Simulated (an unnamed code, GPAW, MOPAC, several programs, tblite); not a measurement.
**Many methods on one cell: ScBi (honeycomb monolayer)**

ScBi as a honeycomb monolayer, relaxed with r2SCAN in the unnamed code, was computed with several methods. The sheet's in-plane cell has a = 4.867 Å, b = 4.867 Å (γ = 120.0°), and its outermost atoms lie 0.00 Å apart along the normal. Sc has 3 Bi at 2.81 Å; Bi has 3 Sc at 2.81 Å. (Calculated; spin-unpolarised; the phase may be known or hypothetical.)

```yaml
crystal:
  lattice:
    - [4.86689, 0.00000, 0.00000]
    - [-2.43344, 4.21485, 0.00000]
    - [0.00000, 0.00000, 24.60000]
  atoms:
    - { symbol: Sc, position: [0.33333, 0.66667, 0.33333] }
    - { symbol: Bi, position: [0.66667, 0.33333, 0.33333] }
```
The sheet repeats along a and b alone.

Gaps and times are for a single point on this cell. Times are rough, from shared hosts (Arm Neoverse V2), and each method has its own mesh and cell size. A dagger marks a closed or tiny gap in a crystal that DFT finds insulating: a failure of the method or a wrong SCF state. PM6 (MOPAC) and PM7 (MOPAC): levels, charges or heat of formation failed a check of plausibility, so no values are given. PM6 (MOPAC), PM7 (MOPAC), GFN1-xTB (tblite), GFN2-xTB (tblite) treat a cluster of cells at its zone centre, which samples few k points: where these miss a band edge, the gap comes out too large for that reason alone. Gaps from k meshes are read at a limited set of points (mesh, symmetry points, PBE's band edges), so each method's own least gap may be somewhat smaller. xTB and the PM methods were fitted mostly to molecules, and can miss a solid's gap by electronvolts. Minimal bases can be far off for gaps. GLLB-SC's gap includes the derivative discontinuity. d marks a direct gap, i an indirect one (no mark: not told apart), a dash a value that wasn't computed or didn't pass its checks.

| method | kind | gap (eV) | atoms computed | processor time |
| --- | --- | --- | --- | --- |
| PM6 (MOPAC) | semi-empirical | – | 8 | |
| GFN1-xTB (tblite) | tight binding | 0.00† | 8 | |
| PM7 (MOPAC) | semi-empirical | – | 8 | |
| GFN2-xTB (tblite) | tight binding | 0.22† | 8 | |
| light PBE (260 eV and a coarse mesh) | light plane-wave | 1.50 i | 2 | 2.3 s |
| PBE/single zeta (GPAW) | small basis | 1.54 d | 2 | |
| PBE | semilocal | 1.50 i | 2 | 7.9 s |
| r2SCAN | semilocal | 1.82 d | 2 | 22 s |
| GLLB-SC (GPAW) | model potential | 2.81 | 2 | |

Against r2SCAN (1.82 eV) and with closed or daggered gaps left aside, the nearest gap at the points sampled is that of PBE/single zeta (GPAW) (-0.28 eV) and the farthest that of GLLB-SC (GPAW) (+0.99 eV). r2SCAN is only a yardstick of convenience: semilocal gaps usually lie below measured ones, which GLLB-SC and hybrids aim to mend.

Spin-orbit coupling is left out; in compounds of Pb, Bi, Tl or Hg it can lower a gap by up to about 1 eV, split its edges or invert the bands.
